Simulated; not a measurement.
Input

```yaml
crystal:
  lattice:
    - [2.3018537845, 0.0, 0.0]
    - [0.0, 2.3018537845, 0.0]
    - [0.0, 0.0, 2.3018537845]
  atoms:
    - { symbol: Fe, position: [0.0, 0.0, 0.0] }
hamiltonian:
  xc: blyp
  pseudopotentials:
    kind: paw
    paw:
      Fe: "pseudopotentials/Fe.paw"
basis:
  ecutwfc: 420
  fft_grid_basis: typed
kpoints:
  mp_grid: { grid: [22, 22, 22], shift: [0, 0, 0] }
magnetization:
  spin_polarized: false
scf:
  occupations: { method: fermi_dirac, width: 0.1 }
output:
  write_density: true
  write_potential: true
  elf: true
  volumetric_format: npy
```

Terminal output

```
Engine: dft, x86_64-unknown-linux-gnu
Pseudopotentials: kind: paw
Pseudopotential: Fe, paw, valence charge 16, recommended cutoff 420 eV (normal) 
Functional definition: BLYP
  parameter beta = 0.0042
  parameter a = 0.04918
  parameter b = 0.132
  parameter c = 0.2533
  parameter d = 0.349
  exchange = b88_x(beta = beta)
  correlation = lyp_c(a = a, b = b, c = c, d = d)
Crystal: 1 atoms, lattice volume = 12.196 Å³
Basis set: ecut = 420 eV, 251 PW (Γ), exchange–correlation on 32×32×32 points (8 copies of the dense FFT grid, shifted against one another)
Bands: 12, of which v1, the nominal top of the filled ones, is band 8 counted from 1 (7 counted from 0)
Symmetry: 48 space group operations
Space group: Pm-3m (ITA 221), of the structure as read, at distance tolerance 2.3e-5 Å
k-points: 364 of 10648
Non-local potential: Fe, projectors of the file, l = 0: 3, l = 1: 2, l = 2: 3, l = 3: 1
PAW form: soft (Blöchl's): semilocal exchange-correlation on the pseudo side does not see the compensation charge
PAW frozen core: Fe, regenerated for the run's functional, and the local potential with it (the file was generated under x = pbe(κ = 0.804, μ = 0.2195149727645171), c = pbe(β = 0.06672455060314922))
PAW one-centre angular grid: Fe, 590 points (default); XC on 64 Gauss nodes
Initial density: superposition of atomic densities (neutral atoms: chi_scale 0, normalization atom), corrected by the library's trained network
Initial wavefunctions: pseudopotential atomic-orbital guess
Functional: x = b88, c = lyp
SCF iter   1: F=—  HF=-4487.256197 eV  |F-HF|=—  |Δ(HF+E_count)|=         —  Δρ=2.18e-2  dr2=4.79e-2  ethr=1.77e-3  ⟨swp⟩=4.5  Hψ=21801  notcnv=0
SCF iter   2: F=—  HF=-4487.250001 eV  |F-HF|=—  |Δ(HF+E_count)|=   6.20e-3  Δρ=1.23e-2  dr2=1.72e-2  ethr=2.99e-4  ⟨swp⟩=1.8  Hψ=7996  notcnv=0
SCF iter   3: F=—  HF=-4487.246401 eV  |F-HF|=—  |Δ(HF+E_count)|=   3.60e-3  Δρ=1.64e-3  dr2=2.72e-4  ethr=1.08e-4  ⟨swp⟩=1.5  Hψ=4928  notcnv=0
SCF iter   4: F=—  HF=-4487.246352 eV  |F-HF|=—  |Δ(HF+E_count)|=   4.92e-5  Δρ=2.55e-4  dr2=3.89e-6  ethr=1.70e-6  ⟨swp⟩=2.1  Hψ=5784  notcnv=0
SCF iter   5: F=—  HF=-4487.246426 eV  |F-HF|=—  |Δ(HF+E_count)|=   7.42e-5  Δρ=5.84e-5  dr2=2.59e-7  ethr=2.43e-8  ⟨swp⟩=2.0  Hψ=5947  notcnv=0
SCF iter   6: F=-4487.246426 eV  HF=-4487.246426 eV  |F-HF|=1.99e-9  |Δ(HF+E_count)|=   1.82e-8  Δρ=8.52e-6  dr2=5.39e-9  ethr=6.25e-10  ⟨swp⟩=3.5  Hψ=14750  notcnv=0
SCF 1 converged in 6 iterations: F = -4487.246426 eV  dr2 = 5.39e-9
SCF converged after 6 iterations
Free energy (F): -4487.246426 eV
Harris-Foulkes:  -4487.246426 eV  (|F-HF|=1.99e-9)
Internal energy: -4487.164763 eV  (E = F + TS)
E sigma→0 (E₀):  -4487.205595 eV
Entropy (-TS):   -0.081663 eV (-81.663 meV/atom)
Fermi energy:    17.626722 eV
--- Per-component energies (eV) ---
  E_band       = -226.737724
  E_kinetic    = 354.899201
  E_local      = -2237.809865  (includes V_loc(G=0)·N_el)
  E_nonlocal   = 216.203793
  E_hartree    = 944.266940
  E_xc         = -116.229882
  E_vxc        = -149.280474  (∫ρ·V_xc dr)
  E_paw        = -1376.607201  (= ΣΔE_a)
  E_vpaw       = -299.280589  (= ΣTr[D̂ρ^β])
  E_aug_tail   = 0.000715  (compensation charges beyond the density's cutoff)
  E_ewald      = -2271.898414
  E_core_change = 0.009949  (= ΣΔE_core)
  E_smearing   = -0.081663  (= −TS)
  E_closure    = -0.000000  (closes the sum)
  Σ components = -4487.246426   (vs F -4487.246426, Δ=0.00e0)
--- Band table (eV; the first three rows and the last of 364) ---
  k-point 0: bands = ["-69.2288", "-35.0792", "-35.0792", "-35.0792", "9.7100", "14.0307", "14.0307", "18.5567", "18.5567", "18.5567", "37.6103", "37.6103"]
  k-point 1: bands = ["-69.2272", "-35.0909", "-35.0782", "-35.0782", "9.7752", "14.0421", "14.0687", "18.5226", "18.5226", "18.5594", "36.7948", "37.7025"]
  k-point 2: bands = ["-69.2225", "-35.1250", "-35.0753", "-35.0753", "9.9686", "14.0756", "14.1811", "18.4240", "18.4240", "18.5672", "35.1463", "37.9754"]
  k-point 363: bands = ["-68.9976", "-35.5043", "-35.5043", "-35.5043", "14.3948", "14.3948", "14.3948", "19.6539", "19.6539", "30.6094", "30.6094", "30.6094"]
```

Launched by

```sh
dft run input.yaml --threads 2 --pin off --max-ram 5120MiB --backend cpu --events-out ev --progress --plain --runs-dir out
```

On 2 threads of AMD EPYC 9R14 (Zen 4) (shared host) this took about 1.5 s of wall time and 2.5 s of CPU time.
